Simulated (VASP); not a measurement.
# CrO2 (Fm-3m) in VASP: further runs, part 2 of 2

VASP 6.6.1. The steps go on from the part before.

## Step 3: Single point, PBEsol+U

Input file INCAR:

```
ALGO     = Fast           # electronic algorithm
EDIFF    = 1E-6           # SCF threshold, eV
ENCUT    = 520            # plane-wave cutoff, eV
GGA      = PS             # functional
ISIF     = 2              # what is computed and relaxed
ISMEAR   = 0              # smearing method
LASPH    = True           # aspherical terms in the spheres
LCHARG   = True           # write CHGCAR
LDAU     = True           # DFT+U
LDAUJ    = 0 0          
LDAUL    = 2 -1           # shell
LDAUPRINT= 1            
LDAUTYPE = 2            
LDAUU    = 8 0            # U, eV
LELF     = True           # ELF
LMAXMIX  = 4              # l up to which the mixer works
LREAL    = False          # projectors in reciprocal space
LVHAR    = True         
LWAVE    = False          # write WAVECAR
NELM     = 100            # most SCF steps
PREC     = Accurate       # precision mode
SIGMA    = 0.05           # smearing width, eV
```

Input file KPOINTS:

```
k-points
0
Gamma
  7 7 7
```

Input file POSCAR:

```
CrO2
1.0
    0.0000000000      2.3368421000      2.3368421000
    2.3368421000      0.0000000000      2.3368421000
    2.3368421000      2.3368421000      0.0000000000
Cr O
1 2
Direct
    0.0000000000      0.0000000000      0.0000000000
    0.2500000000      0.2500000000      0.2500000000
    0.7500000000      0.7500000000      0.7500000000
```

Potentials or basis: VASP PAW PBE potentials, release 64 (Cr_pv, O).

Started as:

```
cat potpaw_PBE.64/Cr_pv/POTCAR potpaw_PBE.64/O/POTCAR > POTCAR
mpirun -np 1 vasp_std > vasp.out
```

OUTCAR:

```text
EDIFF = 1E-6
   ENCUT = 520
   GGA = PS
   ISIF = 2
   ISMEAR = 0
   LASPH = True
   LREAL = False
   NELM = 100
   PREC = Accurate

 ion  position               nearest neighbor table
   1  0.000  0.000  0.000-   3 2.02   3 2.02   3 2.02   2 2.02   3 2.02   2 2.02   2 2.02   2 2.02

   2  0.250  0.250  0.250-   1 2.02   1 2.02   1 2.02   1 2.02
   3  0.750  0.750  0.750-   1 2.02   1 2.02   1 2.02   1 2.02

  LATTYP: Found a face centered cubic cell.
 ALAT       =     4.6736842000

  Lattice vectors:

 A1 = (   0.0000000000,   2.3368421000,   2.3368421000)
 A2 = (   2.3368421000,   0.0000000000,   2.3368421000)
 A3 = (   2.3368421000,   2.3368421000,   0.0000000000)

Analysis of symmetry for initial positions (statically):
=====================================================================
 Subroutine PRICEL returns:
 Original cell was already a primitive cell.

 Routine SETGRP: Setting up the symmetry group for a
 face centered cubic supercell.

 Subroutine GETGRP returns: Found 48 space group operations
 (whereof 48 operations were pure point group operations)
 out of a pool of 48 trial point group operations.

The static configuration has the point symmetry O_h .

Analysis of symmetry for dynamics (positions and initial velocities):
=====================================================================
 Subroutine PRICEL returns:
 Original cell was already a primitive cell.

 Routine SETGRP: Setting up the symmetry group for a
 face centered cubic supercell.

 Subroutine GETGRP returns: Found 48 space group operations
 (whereof 48 operations were pure point group operations)
 out of a pool of 48 trial point group operations.

The dynamic configuration has the point symmetry O_h .

 Subroutine INISYM returns: Found 48 space group operations
 (whereof 48 operations are pure point group operations),
 and found     1 'primitive' translations

----------------------------------------------------------------------------------------

                                     Primitive cell

  volume of cell :      25.5222

  direct lattice vectors                    reciprocal lattice vectors
     0.000000000  2.336842100  2.336842100    -0.213963964  0.213963964  0.213963964
     2.336842100  0.000000000  2.336842100     0.213963964 -0.213963964  0.213963964
     2.336842100  2.336842100  0.000000000     0.213963964  0.213963964 -0.213963964

  length of vectors
     3.304793791  3.304793791  3.304793791     0.370596457  0.370596457  0.370596457

  position of ions in fractional coordinates (direct lattice)
     0.000000000  0.000000000  0.000000000
     0.250000000  0.250000000  0.250000000
     0.750000000  0.750000000  0.750000000

  ion indices of the primitive-cell ions
   primitive index   ion index
                 1           1
                 2           2
[... 87 lines left out ...]
     AMIX     =   0.40;   BMIX     =  1.00
     AMIX_MAG =   1.60;   BMIX_MAG =  1.00
  volume/ion in A,a.u.               =       8.51        57.41
  Fermi-wavevector in a.u.,A,eV,Ry     =   1.603882  3.030898 35.000158  2.572439
  Thomas-Fermi vector in A             =   2.700475
   LORBIT       =      0    0 simple, 1 ext, 2 COOP (PROOUT), +10 PAW based schemes
 LDA+U is selected, type is set to LDAUTYPE =  2
   angular momentum for each species LDAUL =     2   -1
   U (eV)           for each species LDAUU =   8.0  0.0
   J (eV)           for each species LDAUJ =   0.0  0.0
   GGA     = PS    functional components
   LHFCALC =     F    Hartree Fock is set to
   AEXX    =    0.0000 exact exchange contribution
   IVDW    =     0    specifies the selected vdW correction
   LEPSILON=     F    determine dielectric tensor
   LRPA    =     F    only Hartree local field effects (RPA)
 non-spin polarized calculation
 RMM-DIIS sequential band-by-band and
 Gauss-broadening in eV      SIGMA  =   0.05
  energy-cutoff  :      520.00
  volume of cell :       25.52
 maximum number of plane-waves:       701
 NGX is ok and might be reduce to    28
   NGX = 13   NGY = 13   NGZ = 13

atom =   1  type =  1  l = 2

 onsite density matrix

spin component  1

  0.2480 -0.0000 -0.0000 -0.0000 -0.0000
 -0.0000  0.2480 -0.0000 -0.0000  0.0000
 -0.0000 -0.0000  0.6195 -0.0000 -0.0000
 -0.0000 -0.0000 -0.0000  0.2480 -0.0000
 -0.0000  0.0000 -0.0000 -0.0000  0.6195

spin component  2

  0.2480 -0.0000 -0.0000 -0.0000 -0.0000
 -0.0000  0.2480 -0.0000 -0.0000  0.0000
 -0.0000 -0.0000  0.6195 -0.0000 -0.0000
 -0.0000 -0.0000 -0.0000  0.2480 -0.0000
 -0.0000  0.0000 -0.0000 -0.0000  0.6195

 occupancies and eigenvectors

  o =  0.2480  v =  0.0000 -0.9859  0.0000  0.1672 -0.0000  0.0000  0.0000  0.0000  0.0000  0.0000      0.0000  0.0000  0.0000  0.0000  0.0000  0.0000  0.0000  0.0000  0.0000  0.0000
  o =  0.2480  v =  0.0000  0.0000  0.0000  0.0000  0.0000  0.0000 -0.9859  0.0000  0.1672 -0.0000      0.0000  0.0000  0.0000  0.0000  0.0000  0.0000  0.0000  0.0000  0.0000  0.0000
  o =  0.2480  v =  0.0000 -0.1672 -0.0000 -0.9859  0.0000  0.0000  0.0000  0.0000  0.0000  0.0000      0.0000  0.0000  0.0000  0.0000  0.0000  0.0000  0.0000  0.0000  0.0000  0.0000
  o =  0.2480  v =  0.0000  0.0000  0.0000  0.0000  0.0000  0.0000 -0.1672 -0.0000 -0.9859  0.0000      0.0000  0.0000  0.0000  0.0000  0.0000  0.0000  0.0000  0.0000  0.0000  0.0000
  o =  0.2480  v =  1.0000  0.0000  0.0000  0.0000  0.0000  0.0000  0.0000  0.0000  0.0000  0.0000      0.0000  0.0000  0.0000  0.0000  0.0000  0.0000  0.0000  0.0000  0.0000  0.0000
  o =  0.2480  v =  0.0000  0.0000  0.0000  0.0000  0.0000  1.0000  0.0000  0.0000  0.0000  0.0000      0.0000  0.0000  0.0000  0.0000  0.0000  0.0000  0.0000  0.0000  0.0000  0.0000
  o =  0.6195  v =  0.0000  0.0000  0.0000  0.0000  0.0000  0.0000 -0.0000 -0.1571  0.0000  0.9876      0.0000  0.0000  0.0000  0.0000  0.0000  0.0000  0.0000  0.0000  0.0000  0.0000
  o =  0.6195  v =  0.0000 -0.0000 -0.1571  0.0000  0.9876  0.0000  0.0000  0.0000  0.0000  0.0000      0.0000  0.0000  0.0000  0.0000  0.0000  0.0000  0.0000  0.0000  0.0000  0.0000
  o =  0.6195  v =  0.0000  0.0000  0.0000  0.0000  0.0000  0.0000  0.0000 -0.9876  0.0000 -0.1571      0.0000  0.0000  0.0000  0.0000  0.0000  0.0000  0.0000  0.0000  0.0000  0.0000
  o =  0.6195  v =  0.0000  0.0000 -0.9876  0.0000 -0.1571  0.0000  0.0000  0.0000  0.0000  0.0000      0.0000  0.0000  0.0000  0.0000  0.0000  0.0000  0.0000  0.0000  0.0000  0.0000

 number of electron      23.9999998 magnetization

 Free energy of the ion-electron system (eV)
  ---------------------------------------------------
  ext. energy  EPLUGINS =         0.00000000
  ---------------------------------------------------
  free energy    TOTEN  =       -15.84815942 eV

  energy without entropy =      -15.84302411  energy(sigma->0) =      -15.84559177

 E-fermi :   6.6148     XC(G=0): -13.0050

 val. band max:        6.6104037587   @ k =   0.1429   0.0000   0.0000
 cond. band min:       6.6241412659   @ k =   0.4286   0.4286   0.0000
 fundamental gap:      0.0137375072
 Fermi energy:         6.6147554064

 k-point     1 :       0.0000    0.0000    0.0000
  band No.  band energies     occupation
      1     -36.6786      2.00000
      2     -36.6786      2.00000
      3     -36.6786      2.00000
      4     -13.4126      2.00000
      5      -8.7215      2.00000
      6       1.1368      2.00000
[... 357 lines left out ...]
      3     -36.7066      2.00000
      4     -10.9151      2.00000
      5     -10.8441      2.00000
      6      -0.1693      2.00000
[... 8 lines left out ...]
     15      10.4352      0.00000
     16      11.2325      0.00000

------------------------ aborting loop because EDIFF is reached ----------------------------------------

  FORCE on cell =-STRESS in cart. coord.  units (eV):
  Direction    XX          YY          ZZ          XY          YZ          ZX
  --------------------------------------------------------------------------------------
  -------------------------------------------------------------------------------------
  Total        0.9672416      0.9672416      0.9672416      0.0000000      0.0000000     -0.0000000
  in kB       60.7193990     60.7193990     60.7193990      0.0000000      0.0000000     -0.0000000
  external PRESSURE =      60.7193990 kB  Pullay stress =       0.0000000 kB

 VOLUME and BASIS-vectors are now :
 -----------------------------------------------------------------------------
  energy-cutoff  :      520.00
  volume of cell :       25.52
      direct lattice vectors                 reciprocal lattice vectors
     0.000000000  2.336842100  2.336842100    -0.213963964  0.213963964  0.213963964
     2.336842100  0.000000000  2.336842100     0.213963964 -0.213963964  0.213963964
     2.336842100  2.336842100  0.000000000     0.213963964  0.213963964 -0.213963964

 POSITION                                       TOTAL-FORCE (eV/Angst)
 -----------------------------------------------------------------------------------
      0.00000      0.00000      0.00000         0.000000      0.000000      0.000000
      1.16842      1.16842      1.16842        -0.000000     -0.000000     -0.000000
      3.50526      3.50526      3.50526         0.000000     -0.000000      0.000000
 -----------------------------------------------------------------------------------
    total drift:                               -0.000000     -0.000000      0.000000

  FREE ENERGIE OF THE ION-ELECTRON SYSTEM (eV)
  ---------------------------------------------------
  free  energy   TOTEN  =       -15.8481594246 eV

  energy  without entropy=      -15.8430241136  energy(sigma->0) =      -15.84559177
```

Wall time 17 s (1 thread of Intel Xeon Platinum 8488C (Sapphire Rapids), shared host); peak memory 0.15 GiB.

Results:

- Free energy: -15.8482 eV
- Pressure: 6.1 GPa
- Band gap on the k mesh: none (metal or under the smearing width)

Levels at points of the mesh, in eV from the Fermi level:
```tsv
k point	band 8	band 9	band 10	band 11	band 12	band 13	band 14	band 15	band 16
(0.00, 0.00, 0.00)	-5.48	-0.94	-0.94	-0.56	-0.56	-0.56	5.46	5.46	8.35
```

Eigenvalues of the final occupation matrices:
```tsv
site	spin	trace	eigenvalues
site 1 d	1	1.98	0.25 0.25 0.25 0.62 0.62
site 1 d	2	1.98	0.25 0.25 0.25 0.62 0.62
```

Caveat: the PAW data sets were made with another functional, which shifts forces and pressure a little; the run has no spin polarisation; U without spin polarisation on a metal has little footing. Spin polarisation is off, so any magnetic state and its effect on volume and gap are missing.
